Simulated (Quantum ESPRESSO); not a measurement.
Zr2BAs:

```
Zr B As
1.0
     3.14451    0.00000    0.00000
     0.00000    3.14451    0.00000
     0.00000    0.00000    6.71443
Zr B As
2 1 1
Direct
  0.50000 0.50000 0.21500
  0.50000 0.50000 0.78500
  0.00000 0.00000 0.00000
  0.00000 0.00000 0.50000
```

The cell was built by a generator and needn't be a form met in nature.

```yaml
Program: Quantum ESPRESSO 7.5
Task: phonons and electron-phonon coupling
Functional: PBEsol
Potentials_or_basis: GBRV 1.5 PBEsol
Cutoff: 612 eV
Density_cutoff: 4898 eV
k_mesh: 6 × 6 × 3
Occupations: methfessel-paxton, width 0.272 eV
Spin: no spin polarisation
Mixing_beta: 0.5
Most_SCF_iterations: 120
SCF_threshold: 8e-10 Ry
q_mesh: 2 × 2 × 1
```

The cell and the atoms were relaxed first, to 15.82 Å³/atom (a = 2.959 Å, b = 2.959 Å, c = 7.231 Å, α = 90.00°, β = 90.00°, γ = 90.00°), and the response was taken there.

```cif
data_structure
_symmetry_space_group_name_H-M 'P 1'
_symmetry_Int_Tables_number 1
_cell_length_a 2.9587
_cell_length_b 2.9587
_cell_length_c 7.2308
_cell_angle_alpha 90.000
_cell_angle_beta 90.000
_cell_angle_gamma 90.000
_cell_volume 63.30
loop_
_atom_site_label
_atom_site_type_symbol
_atom_site_fract_x
_atom_site_fract_y
_atom_site_fract_z
_atom_site_occupancy
Zr1 Zr 0.50000 0.50000 0.21355 1
Zr2 Zr 0.50000 0.50000 0.78645 1
B1 B 0.00000 0.00000 0.00000 1
As1 As 0.00000 0.00000 0.50000 1
```

Question: Is this structure dynamically stable at this level, and how far does the spectrum reach?

Answer: No: the interpolated spectrum has imaginary modes, down to 122i cm⁻¹ near X. The highest frequency is 487 cm⁻¹.

Phonon frequencies at the corners of the path (cm⁻¹, interpolated; i marks imaginary ones):
| point | frequencies |
| --- | --- |
| Γ | 60i 60i 54i 54i 0 0 0 188 196 248 248 487 |
| X | 122i 116i 51 76 119 157 175 237 250 261 392 480 |
| M | 120 144 144 144 151 212 212 218 218 371 371 452 |
| Z | 70i 70i 32i 32i 40 40 104 132 215 243 243 486 |
| R | 122i 116i 58 100 102 157 174 236 246 264 392 480 |
| A | 120 144 145 145 151 211 211 219 219 371 371 452 |

Phonon states per cell in windows of 50 cm⁻¹ (negative: imaginary):
```
from (cm⁻¹)  total    Zr     B    As
       -150   0.11  0.11  0.00  0.00
       -100   0.49  0.46  0.00  0.03
        -50   0.37  0.29  0.00  0.07
          0   0.47  0.27  0.01  0.20
         50   1.53  0.76  0.04  0.73
        100   2.63  1.61  0.07  0.95
        150   2.02  1.04  0.04  0.94
        200   1.50  1.16  0.27  0.07
        250   0.63  0.14  0.49  0.00
        300   0.52  0.06  0.46  0.00
        350   0.69  0.07  0.62  0.00
        400   0.00  0.00  0.00  0.00
        450   0.99  0.03  0.97  0.00
```

A q mesh this small can miss soft modes between its points.

Caveat: the k mesh is coarse; the mesh is thin for the phonons of a metal; some modes are imaginary; the interpolated spectrum has imaginary branches, which spoil the λ, ω_log and α²F that the log prints; λ from interpolated matrix elements is rough: modes that symmetry makes equal can differ by tens of percent; the q mesh is small, so phonon branches between its points and thermal values are rough.

The Quantum ESPRESSO run behind this (4 atoms in its input) took 14 min of wall time on 4 MPI ranks of Arm Neoverse V2. The host was shared, so the time is rough.
